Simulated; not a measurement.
**Molecular dynamics of Zn$_{12}$HCl**

Input file:

```yaml
accuracy: low
crystal:
  lattice:
    - [5.32, 0.0, 0.0]
    - [2.66, 4.607255, 0.0]
    - [0.0, 0.0, 18.93696]
  atoms:
    - { symbol: Zn, position: [0.0, 0.0, 0.0528068] }
    - { symbol: Zn, position: [0.5, 0.0, 0.0528068] }
    - { symbol: Zn, position: [0.0, 0.5, 0.0528068] }
    - { symbol: Zn, position: [0.5, 0.5, 0.0528068] }
    - { symbol: Zn, position: [-0.1666667, 0.3333333, 0.1831593] }
    - { symbol: Zn, position: [0.3333333, 0.3333333, 0.1831593] }
    - { symbol: Zn, position: [-0.1666667, 0.8333333, 0.1831593] }
    - { symbol: Zn, position: [0.3333333, 0.8333333, 0.1831593] }
    - { symbol: Zn, position: [0.0, 0.0, 0.3135118] }
    - { symbol: Zn, position: [0.5, 0.0, 0.3135118] }
    - { symbol: Zn, position: [0.0, 0.5, 0.3135118] }
    - { symbol: Zn, position: [0.5, 0.5, 0.3135118] }
    - { symbol: Cl, position: [0.2435744, 0.0071321, 0.5870103] }
    - { symbol: H, position: [0.0394464, 0.2492956, 0.6107733] }
basis:
  ecutwfc: 420.0
kpoints:
  mp_grid: { grid: [2, 2, 1] }
hamiltonian:
  xc: pbe
  dispersion: d3bj
scf:
  occupations: { method: fermi_dirac, width: 0.05 }
  lower_state_search: "off"
md:
  timestep: 0.75
  n_steps: 500
  ensemble: nve
  initial_velocities: zero
  seed: 459339
  initial_site_velocities:
    - { site: 12, velocity: [0.0, 0.0, -0.014551] }
    - { site: 13, velocity: [0.0, 0.0, -0.014551] }
  constraints: [{ sites: [0, 1, 2, 3] }]
```

Run as:

```bash
$ dft run input.yaml --threads 2 --pin off --max-ram 5120MiB --backend cpu --events-out ev --progress --plain --runs-dir out
```

It starts from an unrelaxed structure (largest force component 0.31 eV/Å).

Output, in part (step lines):

```
md step     0: t =     0.00 fs  T =   309.5 K  F+E_penalty+E_count = -40926.67883088 eV  E_kin = 0.400025 eV  conserved = -40926.27880579 eV  (20 SCF iters)
[... lines left out ...]
```

The steps, from the saved trajectory:

```tsv
time (fs)	T (K)	potential energy less start (eV)	conserved less start (meV/atom)
0	309	0.000	0.00
12	318	-0.011	0.00
24	333	-0.030	0.00
36	353	-0.057	0.00
48	378	-0.089	0.00
60	405	-0.123	0.00
72	432	-0.158	0.00
84	457	-0.191	0.00
96	481	-0.222	0.00
108	503	-0.251	0.00
120	525	-0.278	0.00
132	545	-0.304	0.00
144	562	-0.326	0.00
156	572	-0.340	0.00
168	575	-0.344	0.00
180	569	-0.335	0.00
192	482	-0.222	0.00
204	404	-0.123	0.01
216	640	-0.428	-0.04
228	996	-0.888	-0.04
240	593	-0.364	0.17
252	724	-0.536	-0.01
264	958	-0.840	-0.17
276	506	-0.252	0.08
288	750	-0.570	-0.04
300	736	-0.552	-0.05
312	364	-0.069	0.09
324	379	-0.089	0.03
336	913	-0.782	-0.10
348	522	-0.274	0.07
360	1015	-0.912	-0.05
372	870	-0.724	0.03
```

The run went to its last step. The conserved energy stayed within 0.32 meV per atom of its start (net change -0.018 meV per atom), so the integration is sound. A run of 0.38 ps of so small a system gives no equilibrium averages. Limits of this set-up: coarse k mesh, slab without dipole correction, a typed lattice constant that wasn't relaxed here, low accuracy level.

Mean squared displacements from the first frame to the last: Zn 0.11 Å², Cl 12.53 Å², H 62.38 Å².

Last frame:

```xyz
14
Lattice="5.3200 0.0000 0.0000 2.6600 4.6073 0.0000 0.0000 0.0000 18.9370" Properties=species:S:1:pos:R:3
Zn 0.000 0.000 1.000
Zn 2.660 0.000 1.000
Zn 1.330 2.304 1.000
Zn 3.990 2.304 1.000
Zn 0.057 1.561 3.047
Zn 2.638 1.538 3.112
Zn 1.335 3.861 3.081
Zn 4.002 3.806 3.281
Zn 0.010 0.093 5.460
Zn 2.611 0.086 5.666
Zn 1.258 2.395 5.274
Zn 3.972 2.369 5.612
Cl 1.536 -0.623 7.645
H -5.204 2.098 6.611
```

Time of the run: 32 min on 2 threads of Intel(R) Xeon(R) Platinum 8259CL CPU @ 2.50GHz (Skylake/Cascade Lake), with other jobs on the host, peak memory 1 GiB.
